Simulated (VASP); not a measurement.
VASP 6.6.1, r²SCAN single-point calculation, SrTe (strained rocksalt)

INCAR

```
LELF = .TRUE.
LWAVE = .FALSE.
EDIFF = 1E-7
IBRION = -1
SIGMA = 0.01
NBANDS = 15
METAGGA = R2SCAN
LREAL = .FALSE.
NSW = 0
ALGO = Normal
ISMEAR = 0
LCHARG = .TRUE.
ISIF = 2
NELM = 120
PREC = Accurate
ENCUT = 520
LASPH = .TRUE.
```

KPOINTS

```
KPOINTS created by Atomic Simulation Environment
0
Gamma
6 6 6
0 0 0
```

KPOINTS_OPT

```
special points
7
Reciprocal
0.0000000000 0.0000000000 0.0000000000 1
0.5000000000 0.0000000000 0.5000000000 1
0.6250000000 0.2500000000 0.6250000000 1
0.3750000000 0.3750000000 0.7500000000 1
0.5000000000 0.5000000000 0.5000000000 1
0.5000000000 0.2500000000 0.7500000000 1
0.5000000000 0.5000000000 0.0000000000 1
```

POSCAR

```
Sr Te
 1.0000000000000000
     0.0000000000000000    3.3527582051999998    3.3202364505999999
     3.3527582051999998    0.0000000000000000    3.3202364505999999
     3.3527582051999998    3.3527582051999998    0.0000000000000000
 Sr  Te
   1   1
Cartesian
  0.0000000000000000  0.0000000000000000  0.0000000000000000
  3.3527582052000007  3.3527582052000007  3.3202364506000008
```

VASP ran with the recommended PBE PAW datasets (16 valence electrons in the cell).

Command

```
mpirun -np 1 vasp_std
```

From OUTCAR

```
k-points           NKPTS =     30   k-points in BZ     NKDIM =     30   number of bands    NBANDS=     15

   NELECT =      16.0000    total number of electrons

   dimension x,y,z NGX =    36 NGY =   36 NGZ =   36
   dimension x,y,z NGXF=    72 NGYF=   72 NGZF=   72

  energy-cutoff  :      520.00
  volume of cell :       74.65
      direct lattice vectors                 reciprocal lattice vectors
     0.000000000  3.352758205  3.320236451    -0.149130945  0.149130945  0.150591684
     3.352758205  0.000000000  3.320236451     0.149130945 -0.149130945  0.150591684
     3.352758205  3.352758205  0.000000000     0.149130945  0.149130945 -0.150591684

 k-points in reciprocal lattice and weights: KPOINTS created by Atomic Simulation Env
   0.00000000  0.00000000  0.00000000       0.005
   0.16666667 -0.00000000  0.00000000       0.037
   0.33333333  0.00000000  0.00000000       0.037
   0.50000000 -0.00000000  0.00000000       0.019
   0.16666667  0.16666667  0.00000000       0.009
   0.33333333  0.16666667  0.00000000       0.037
   0.50000000  0.16666667  0.00000000       0.037
  -0.33333333  0.16666667  0.00000000       0.037
   ...

 E-fermi :   2.6326

 k-point     1 :       0.0000    0.0000    0.0000
  band No.  band energies     occupation
      1     -33.3621      2.00000
      2     -14.7289      2.00000
      3     -14.7289      2.00000
      4     -14.7267      2.00000
      5      -7.6808      2.00000
      6       2.5536      2.00000
      7       2.5536      2.00000
      8       2.5645      2.00000
      9       6.1182      0.00000
     10       6.2674      0.00000
     11       6.2674      0.00000
     12       6.3326      0.00000
     13       6.9527      0.00000
     14       6.9992      0.00000
     15      10.6841      0.00000

 k-point     2 :       0.1667   -0.0000    0.0000
  band No.  band energies     occupation
      1     -33.3611      2.00000
      2     -14.7596      2.00000
      3     -14.7304      2.00000
      4     -14.7284      2.00000
      5      -7.5316      2.00000
      6       1.5808      2.00000
      7       2.2054      2.00000
      8       2.2116      2.00000
      9       6.2270      0.00000
     10       6.6375      0.00000
     11       6.6711      0.00000
     12       7.3850      0.00000
     13       7.6594      0.00000
     14       7.7230      0.00000
     15      11.5192      0.00000

 k-point     3 :       0.3333    0.0000    0.0000
  band No.  band energies     occupation
      1     -33.3590      2.00000
      2     -14.8205      2.00000
      3     -14.7333      2.00000
      4     -14.7303      2.00000
      5      -7.2095      2.00000
      6       0.2881      2.00000
      7       1.6826      2.00000
      8       1.6859      2.00000
      9       6.4790      0.00000
     10       7.5532      0.00000
     11       7.5687      0.00000
     12       8.8042      0.00000
     13       9.2220      0.00000
     14       9.2892      0.00000
     15      11.3500      0.00000

 k-point     4 :       0.5000   -0.0000    0.0000
  band No.  band energies     occupation
      1     -33.3579      2.00000
      2     -14.8501      2.00000
      3     -14.7347      2.00000
      4     -14.7312      2.00000
      5      -7.0330      2.00000
      6      -0.2382      2.00000
      7       1.4707      2.00000
      8       1.4726      2.00000
      9       6.9326      0.00000
     10       8.2828      0.00000
     11       8.4373      0.00000
     12       8.4612      0.00000
     13       9.7149      0.00000
     14       9.8067      0.00000
     15      10.9629      0.00000

 k-point     5 :       0.1667    0.1667    0.0000
  band No.  band energies     occupation
      1     -33.3607      2.00000
      2     -14.7545      2.00000
      3     -14.7373      2.00000
      4     -14.7373      2.00000
      5      -7.4949      2.00000
      6       1.3203      2.00000
      7       2.2482      2.00000
      8       2.2482      2.00000
      9       5.7514      0.00000
     10       6.6937      0.00000
     11       7.1549      0.00000
     12       7.2279      0.00000
     13       7.2279      0.00000
     14       9.0498      0.00000
     15      11.8336      0.00000

 k-point     6 :       0.3333    0.1667    0.0000
  band No.  band energies     occupation
      1     -33.3589      2.00000
      2     -14.7983      2.00000
      3     -14.7429      2.00000
      4     -14.7394      2.00000
      5      -7.2740      2.00000
      6       0.5649      2.00000
      7       1.7164      2.00000
      8       1.8794      2.00000
      9       5.8106      0.00000
     10       7.4298      0.00000
     11       7.7062      0.00000
     12       8.3229      0.00000
     13       8.3789      0.00000
     14       9.8955      0.00000
     15      11.4627      0.00000

 k-point     7 :       0.5000    0.1667    0.0000
  band No.  band energies     occupation
      1     -33.3575      2.00000
      2     -14.8327      2.00000
      3     -14.7463      2.00000
      4     -14.7417      2.00000
      5      -7.0781      2.00000
      6       0.0613      2.00000
      7       1.3081      2.00000
      8       1.5442      2.00000
      9       6.5592      0.00000
     10       8.0787      0.00000
     11       8.6092      0.00000
     12       8.6358      0.00000
     13       9.1339      0.00000
     14       9.7152      0.00000
     15      10.8974      0.00000

 k-point     8 :      -0.3333    0.1667    0.0000
  band No.  band energies     occupation
      1     -33.3579      2.00000
      2     -14.8239      2.00000
      3     -14.7519      2.00000
      4     -14.7349      2.00000
      5      -7.1185      2.00000
      6       0.1583      2.00000
      7       1.4154      2.00000
      8       1.5148      2.00000
      9       6.9865      0.00000
     10       7.6874      0.00000
     11       8.0392      0.00000
     12       8.4813      0.00000
     13       8.7209      0.00000
     14      10.8185      0.00000
     15      10.9380      0.00000

 k-point     9 :      -0.1667    0.1667    0.0000
  band No.  band energies     occupation
      1     -33.3597      2.00000
      2     -14.7865      2.00000
      3     -14.7442      2.00000
      4     -14.7292      2.00000
      5      -7.3506      2.00000
      6       0.8252      2.00000
      7       1.8106      2.00000
      8       1.9037      2.00000
      9       6.6159      0.00000
     10       6.8506      0.00000
     11       7.2164      0.00000
     12       7.5789      0.00000
     13       8.8696      0.00000
     14       9.1135      0.00000
     15      11.4399      0.00000

 k-point    10 :       0.3333    0.3333    0.0000
  band No.  band energies     occupation
      1     -33.3578      2.00000
      2     -14.7949      2.00000
      3     -14.7542      2.00000
      4     -14.7542      2.00000
      5      -7.2516      2.00000
      6       0.5131      2.00000
      7       1.8926      2.00000
      8       1.8926      2.00000
      9       4.9718      0.00000
     10       7.3392      0.00000
     11       7.6271      0.00000
     12       8.8918      0.00000
     13       8.8918      0.00000
     14       9.6888      0.00000
     15      12.1145      0.00000

 k-point    11 :       0.5000    0.3333    0.0000
  band No.  band energies     occupation
      1     -33.3567      2.00000
      2     -14.8056      2.00000
      3     -14.7681      2.00000
      4     -14.7558      2.00000
      5      -7.1661      2.00000
      6       0.5497      2.00000
      7       1.3453      2.00000
      8       1.7007      2.00000
      9       5.3200      0.00000
     10       7.8840      0.00000
     11       8.2638      0.00000
     12       8.8306      0.00000
     13       9.0060      0.00000
     14       9.2559      0.00000
     15      11.4352      0.00000

 k-point    12 :      -0.3333    0.3333    0.0000
  band No.  band energies     occupation
      1     -33.3568      2.00000
      2     -14.8026      2.00000
      3     -14.7848      2.00000
      4     -14.7461      2.00000
      5      -7.0976      2.00000
      6       0.5110      2.00000
      7       0.9406      2.00000
      8       1.5209      2.00000
      9       6.4431      0.00000
     10       8.1469      0.00000
     11       8.1846      0.00000
     12       8.3137      0.00000
     13       9.4863      0.00000
     14       9.5743      0.00000
     15      11.4247      0.00000

 k-point    13 :       0.5000    0.5000    0.0000
  band No.  band energies     occupation
      1     -33.3563      2.00000
      2     -14.8079      2.00000
      3     -14.7627      2.00000
      4     -14.7627      2.00000
      5      -7.2093      2.00000
      6       0.5803      2.00000
      7       1.7846      2.00000
      8       1.7846      2.00000
      9       4.6734      0.00000
     10       7.1084      0.00000
     11       7.9123      0.00000
     12       9.2456      0.00000
     13       9.2456      0.00000
     14       9.3052      0.00000
     15      11.9036      0.00000

 ...

  Total        0.0998562      0.0998562      0.4490281      0.0000000     -0.0000000     -0.0000000
  in kB        2.1432966      2.1432966      9.6378602      0.0000000     -0.0000000     -0.0000000
  external PRESSURE =       4.6414845 kB  Pullay stress =       0.0000000 kB

 POSITION                                       TOTAL-FORCE (eV/Angst)
 -----------------------------------------------------------------------------------
      0.00000      0.00000      0.00000         0.000000      0.000000      0.000000
      3.35276      3.35276      3.32024         0.000000      0.000000     -0.000000
 -----------------------------------------------------------------------------------
    total drift:                                0.000000      0.000000      0.000000

  FREE ENERGIE OF THE ION-ELECTRON SYSTEM (eV)
  ---------------------------------------------------
  free  energy   TOTEN  =       -44.5942615381 eV

  energy  without entropy=      -44.5942615381  energy(sigma->0) =      -44.59426154
```

| Item | Value |
| --- | --- |
| gap between bands v and c | 2.11 eV |
| least direct gap | 2.86 eV |
| pressure | 0.5 GPa |

Band v is the last that the valence electrons fill when counted band by band, and c is the next.

The run took about 1.9 min on one core of a shared host (Intel Xeon Platinum 8488C) and held 0.23 GiB at most.
